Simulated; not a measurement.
A free-standing chair-type functionalised monolayer of CGeHH, relaxed with r2SCAN: 3 runs, each a calculation of independent-particle optics. The sheet's in-plane cell has a = 3.236 Å, b = 3.236 Å (γ = 120.0°), and its outermost atoms lie 3.24 Å apart along the normal. C has 1 H at 1.10 Å and 3 Ge at 1.96 Å; Ge has 1 H at 1.53 Å and 3 C at 1.96 Å; H has 1 C at 1.10 Å; H has 1 Ge at 1.53 Å. No spin polarisation and no zero-point or thermal motion; the cell was built from a prototype and may be hypothetical.

```
CELL_PARAMETERS angstrom
3.23603 0.00000 0.00000
-1.61802 2.80249 0.00000
0.00000 0.00000 30.13707
ATOMIC_POSITIONS crystal
C 0.33333 0.66667 0.34176
Ge 0.66667 0.33333 0.32159
H 0.33333 0.66667 0.37812
H 0.66667 0.33333 0.27071
```
Periodic in the plane only; c spans the vacuum.

On meshes this coarse, single peaks can be features of the mesh. No local fields, no excitons; the zone sum runs over the cells of the mesh, and ε∞ includes the bands left out of the spectrum. Up to four peaks are listed, those above 15 % of the tallest and inside the complete range; the four can differ from row to row.

| functional | k mesh | broadening (eV) | scissors (eV) | range (eV) | direct gap on the mesh before scissors (eV) | ε∞ xx | ε∞ yy | ε∞ zz | complete up to (eV) | tallest peaks of mean ε₂ (eV) |
| --- | --- | --- | --- | --- | --- | --- | --- | --- | --- | --- |
| PBE | 9×9×1 | 0.1 | 0.00 | 0–17 | 3.35 | 1.64 | 1.64 | 1.43 | 17.0 | 5.85 7.35 7.60 7.90 |
| r2SCAN | 9×9×1 | 0.1 | 0.00 | 0–17 | 3.96 | 1.58 | 1.58 | 1.40 | 17.0 | 6.30 8.00 8.50 10.40 |
| PBE | 9×9×1 | 0.1 | 0.80 (to HSE06) | 0–17 | 3.35 | 1.58 | 1.58 | 1.40 | 17.0 | 6.65 8.15 8.40 8.70 |

A sheet's ε refers to the whole height of the cell: ε − 1 falls as one over that height, zz lacks the depolarisation, and means are over the plane.

The runs are scalar-relativistic, without spin-orbit coupling.

Time and hardware: 3 timed runs behind this (inputs of 4 atoms) took 22 to 46 s of wall time each, on 2 threads of AMD EPYC 7R13 (Zen 3). Launch command: `dft run input.yaml --threads 2 --pin off --max-ram 20275MiB --backend cpu --events-out ev --progress --plain --runs-dir out`. The hosts were shared, so the times are rough. The program was a development build.
